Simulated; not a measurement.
input.yaml

```yaml
crystal:
  lattice:
    - [3.5372057043, 0.0, 0.0]
    - [-1.7686028521, 3.0633099983, 0.0]
    - [0.0, 0.0, 3.4163797623]
  atoms:
    - { symbol: P, position: [0.3333333333, 0.6666666667, 0.25] }
    - { symbol: P, position: [0.6666666667, 0.3333333333, 0.75] }
hamiltonian:
  xc: blyp
  pseudopotentials:
    kind: paw
    paw:
      P: "pseudopotentials/P.paw"
basis:
  ecutwfc: 420
  fft_grid_basis: typed
kpoints:
  mp_grid: { grid: [12, 12, 11], shift: [0, 0, 0] }
magnetization:
  spin_polarized: false
scf:
  occupations: { method: fermi_dirac, width: 0.1 }
  lower_state_search: "off"
output:
  stress: true
  write_density: true
  write_potential: true
  elf: true
  volumetric_format: npy
```

and its output:

```
Engine: dft, x86_64-unknown-linux-gnu
Pseudopotentials: kind: paw
Pseudopotential: P, paw, valence charge 5, recommended cutoff 420 eV (normal) 
Functional definition: BLYP
  parameter beta = 0.0042
  parameter a = 0.04918
  parameter b = 0.132
  parameter c = 0.2533
  parameter d = 0.349
  exchange = b88_x(beta = beta)
  correlation = lyp_c(a = a, b = b, c = c, d = d)
Crystal: 2 atoms, lattice volume = 37.018 Å³
Basis set: ecut = 420 eV, 713 PW (Γ), exchange–correlation on 48×48×48 points (8 copies of the dense FFT grid, shifted against one another)
Bands: 9, of which v1, the nominal top of the filled ones, is band 5 counted from 1 (4 counted from 0)
Symmetry: 24 space group operations
Space group: P63/mmc (ITA 194), of the structure as read, at distance tolerance 3.3e-5 Å
k-points: 114 of 1584
Non-local potential: P, projectors of the file, l = 0: 2, l = 1: 2, l = 2: 2
PAW form: soft (Blöchl's): semilocal exchange-correlation on the pseudo side does not see the compensation charge
PAW frozen core: P, regenerated for the run's functional, and the local potential with it (the file was generated under x = pbe(κ = 0.804, μ = 0.2195149727645171), c = pbe(β = 0.06672455060314922))
PAW one-centre angular grid: P, 110 points (default); XC on 64 Gauss nodes
Initial density: superposition of atomic densities (neutral atoms: chi_scale 0, normalization atom), corrected by the library's trained network
Initial wavefunctions: pseudopotential atomic-orbital guess
Functional: x = b88, c = lyp
SCF iter   1: F=—  HF=-1518.141736 eV  |F-HF|=—  |Δ(HF+E_count)|=         —  Δρ=9.32e-3  dr2=3.56e-2  ethr=1.77e-3  ⟨swp⟩=7.0  Hψ=8747  notcnv=0
SCF iter   2: F=—  HF=-1518.132262 eV  |F-HF|=—  |Δ(HF+E_count)|=   9.47e-3  Δρ=5.53e-3  dr2=1.33e-2  ethr=3.56e-4  ⟨swp⟩=1.4  Hψ=2029  notcnv=0
SCF iter   3: F=—  HF=-1518.128155 eV  |F-HF|=—  |Δ(HF+E_count)|=   4.11e-3  Δρ=4.06e-4  dr2=3.25e-5  ethr=1.33e-4  ⟨swp⟩=2.1  Hψ=1859  notcnv=0
SCF iter   4: F=—  HF=-1518.128153 eV  |F-HF|=—  |Δ(HF+E_count)|=   1.93e-6  Δρ=5.59e-5  dr2=1.63e-6  ethr=3.25e-7  ⟨swp⟩=2.5  Hψ=1694  notcnv=0
iter 5 did not close the SCF: its close was put off for the readings that it lacked (scf_convergence_deferred on its scf_iter line)
SCF iter   5: F=-1518.128153 eV  HF=-1518.128153 eV  |F-HF|=1.18e-8  |Δ(HF+E_count)|=   2.72e-7  Δρ=7.33e-6  dr2=7.62e-9  ethr=1.63e-8  ⟨swp⟩=2.5  Hψ=1624  notcnv=0
SCF iter   6: F=-1518.128153 eV  HF=-1518.128153 eV  |F-HF|=4.59e-11  |Δ(HF+E_count)|=   1.36e-8  Δρ=7.04e-7  dr2=1.12e-10  ethr=7.62e-11  ⟨swp⟩=9.7  Hψ=8821  notcnv=0
SCF 1 converged in 6 iterations: F = -1518.128153 eV  dr2 = 1.12e-10
  Residual-converged pass: ⟨swp⟩=1.1  Hψ=1495  notcnv=0  max |occ|·‖R‖ = 7.1e-9 eV (tolerance 1.0e-8 eV)  dr2=1.12e-10  dr2_onsite=2.02e-12  max |Δocc| = 6.0e-11
SCF converged after 6 iterations
Free energy (F): -1518.128153 eV
Harris-Foulkes:  -1518.128153 eV  (|F-HF|=4.59e-11)
Internal energy: -1518.096662 eV  (E = F + TS)
E sigma→0 (E₀):  -1518.112407 eV
Entropy (-TS):   -0.031491 eV (-15.746 meV/atom)
Fermi energy:    8.033625 eV
--- Per-component energies (eV) ---
  E_band       = 22.335717
  E_kinetic    = 135.118949
  E_local      = -88.695991  (includes V_loc(G=0)·N_el)
  E_nonlocal   = 69.609446
  E_hartree    = 18.109875
  E_xc         = -117.653866
  E_vxc        = -113.897554  (∫ρ·V_xc dr)
  E_paw        = -1149.282420  (= ΣΔE_a)
  E_vpaw       = -16.018946  (= ΣTr[D̂ρ^β])
  E_aug_tail   = 0.000008  (compensation charges beyond the density's cutoff)
  E_ewald      = -385.335483
  E_core_change = 0.032821  (= ΣΔE_core)
  E_smearing   = -0.031491  (= −TS)
  E_closure    = 0.000000  (closes the sum)
  Σ components = -1518.128153   (vs F -1518.128153, Δ=0.00e0)
--- Stress (GPa, compression-positive) ---
       -3.874497      -0.000000       0.000000
       -0.000000      -3.874497       0.000000
        0.000000       0.000000      -6.513802
  P = ⅓ Tr σ = -4.7543 GPa (-47.543 kbar)
--- Band table (eV; the first three rows and the last of 114) ---
  k-point 0: bands = ["-6.2285", "3.2274", "5.0026", "6.4948", "6.4948", "10.1339", "10.1339", "11.9130", "14.1787"]
  k-point 1: bands = ["-6.1323", "2.4094", "5.6560", "6.5774", "6.5774", "10.1469", "10.1469", "12.3273", "13.9001"]
  k-point 2: bands = ["-5.8444", "1.0399", "6.5931", "6.8231", "6.8231", "10.1496", "10.1496", "13.1746", "13.4973"]
  k-point 113: bands = ["-1.1898", "-1.1898", "2.5242", "2.5242", "4.7645", "5.7979", "13.6222", "13.6222", "17.8100"]
```

Timing: the BLYP equation of state behind this (2 atoms in its input) took 1 s of wall time on 2 threads (processor not recorded). The program was a development build.
